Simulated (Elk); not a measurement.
**Li3Sb in Elk: the effect of functional**

The system is Li3Sb.

```
Li Sb
1.0
     4.85262    0.00000    0.00000
    -2.42631    4.20249    0.00000
     0.00000    0.00000    5.31163
Li Sb
3 1
Direct
  0.00000 0.00000 0.50000
  0.33333 0.66667 0.00000
  0.66667 0.33333 0.00000
  0.00000 0.00000 0.00000
```

The cell was built by a generator and needn't be a form met in nature.

Alike in all runs:

```yaml
Program: Elk 11.2.3 (patched build)
Task: band structure
Potentials_or_basis: APW+lo
rgkmax: 8
k_mesh: 5 × 5 × 4
Occupations: fermi-dirac, width 0.05 eV
Spin: no spin polarisation
```

Problem. One run gave: gap on the mesh 1.10 eV. Which functional did it use?
A. LDA
B. r2SCAN
C. PBEsol

Solution. B.

```tsv
functional	gap on the mesh (eV)
LDA	1.04
PBEsol	1.04
r2SCAN	1.10
```

Caveats: spin-orbit coupling is left out, which moves the levels of the heavy elements; the mesh misses the band edges, which the band path finds closer together; this program builds an approximate local potential for meta-GGAs, so gaps lie well below those of generalised Kohn-Sham codes, and volumes and moduli can be off by 1 to 2 % and 10 % (some runs).

Not every run made on this cell is shown here.

Wall time of the runs with 4 atoms in the input: LDA band structure, 93 s; PBEsol band structure, 96 s; r2SCAN band structure, 8.2 min. They ran on 4 threads of Arm Neoverse V1. Launch command: `OMP_NUM_THREADS=4 elk`. This isn't a like-for-like benchmark. The hosts were shared with other jobs.
